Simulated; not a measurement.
## Energy, volume and coordination in Si4C

The calculation used an electronic-structure code, DFT PBE, scalar-relativistic, plane waves, PAW. Settings: cutoff 420 eV, Γ-centred meshes spaced at most about 0.3 Å⁻¹, and about 0.25 Å⁻¹ or finer for metals (2π included), Gaussian smearing. No spin polarisation.

All energies are static (0 K, no zero-point motion). Rows are sorted by volume; energies count from the lowest form computed. Coordination counts Si atoms around C (those within 1.25 times the shortest such distance or 1.15 times the sum of covalent radii; a plus sign parts nearer from farther groups; the shortest distance is added where it is long for a bond). The table shows 7 of 15 forms computed.

```tsv
row	form	source	atoms	coordination	V (Å³/atom)	gap on mesh (eV)	ΔE (meV/atom)
1	I4/mmm	invented	5	C 2+4	12.5	0	546
2	R-3m	invented	5	C 6	13.1	0	770
3	Im-3m	invented	5	C 8 from 2.2 Å	13.7	0	?
4	P-3m1	invented	10	C 6	15.7	0	584
5	I4_1/a	invented	10	C 4	15.9	0.83	0
6	I4_1/amd	invented	10	C 4	16.0	0	172
7	R3m	invented	10	C 1+3	16.1	0	186
```

The cell of row 3:

```cif
data_structure
_symmetry_space_group_name_H-M 'P 1'
_symmetry_Int_Tables_number 1
_cell_length_a 4.4651
_cell_length_b 4.4651
_cell_length_c 4.4651
_cell_angle_alpha 109.471
_cell_angle_beta 109.471
_cell_angle_gamma 109.471
_cell_volume 68.53
loop_
_atom_site_label
_atom_site_type_symbol
_atom_site_fract_x
_atom_site_fract_y
_atom_site_fract_z
_atom_site_occupancy
Si1 Si 0.50000 0.50000 0.50000 1
Si2 Si 0.50000 0.00000 0.00000 1
Si3 Si 0.00000 0.00000 0.50000 1
Si4 Si 0.00000 0.50000 0.00000 1
C1 C 0.00000 0.00000 0.00000 1
```

Question: How far above the lowest form does the open row lie?

Answer: 0.87 eV/atom, which puts it above row 2, the highest in the table. Counting Si atoms around C, row 3 has C 8 from 2.2 Å and the lowest form (row 5) has C 4. The lowest form (row 5) holds Si–Si bonds in all directions (shortest 2.34 Å); in row 3 the shortest Si–Si distance is 2.58 Å, near bonding range too.

An observed structure of this formula, if there is one, may be missing.

No dispersion correction is applied, so the spacing and binding between layers, chains or molecules are poorly described (P-3m1), and this can change margins and order among such cells. Kohn–Sham gaps at this level usually fall short of measured ones. Cells relaxed within their symmetry can be saddle points. Some candidate types were left out of the draw beforehand, so a known form may be missing.
